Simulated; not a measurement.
## Notes on CsTiCl3

```yaml
crystal:
  lattice:
    - [3.68395, 6.38079, 0.00000]
    - [-3.68395, 6.38079, 0.00000]
    - [0.00000, 0.00000, 6.11778]
  atoms:
    - { symbol: Cl, position: [0.16300, 0.16300, 0.25000] }
    - { symbol: Cl, position: [0.83700, 0.32600, 0.75000] }
    - { symbol: Cl, position: [0.67400, 0.16300, 0.25000] }
    - { symbol: Cl, position: [0.83700, 0.83700, 0.75000] }
    - { symbol: Cl, position: [0.16300, 0.67400, 0.25000] }
    - { symbol: Cl, position: [0.32600, 0.83700, 0.75000] }
    - { symbol: Ti, position: [0.00000, 0.00000, 0.00000] }
    - { symbol: Ti, position: [0.00000, 0.00000, 0.50000] }
    - { symbol: Cs, position: [0.33330, 0.33340, 0.75000] }
    - { symbol: Cs, position: [0.66660, 0.66670, 0.25000] }
```

Method: PBE, no spin polarisation; PAW, plane waves to 420 eV, 6×6×6 Γ-centred mesh, fermi-dirac occupations (width 0.0716 eV), atoms fixed.

What happens at the Fermi level?

It is a metal, with about 13 states/eV a cell as the mean within 0.25 eV of the Fermi level, mostly Ti d (90 %).

Is it stable against the elements?

-1.66 eV an atom against the elements' usual phases (free molecules for gases, crystals otherwise, with no correction for O₂ or N₂), so it is bound against them; other compounds may still compete. Relaxing would lower it.

What do density and ELF say about some of the short contacts?

Cl–Ti at 2.58 Å: least valence density 0.25 e/Å³ and ELF 0.10 there. Cs–Cl at 3.68 Å: least valence density 0.05 e/Å³ and ELF 0.03 there. These are pseudo-fields; inside the PAW spheres they differ from the all-electron ones.

Which element gives electrons and which takes them?

Bader charges in e: Cs +0.87, Ti +1.44, Cl -0.77. In the mean Ti gives up most and Cl takes most.

Origin: a known structure type with other elements, at an estimated volume, so it need not be a known compound. Caveats: many states at the Fermi level without spin polarisation, so a magnetic state may lie lower; correlation that this level lacks may open a gap in such a compound.

Run time: the run behind this (10 atoms in its input) took 88 s on one thread (processor not recorded). The program was a development build.
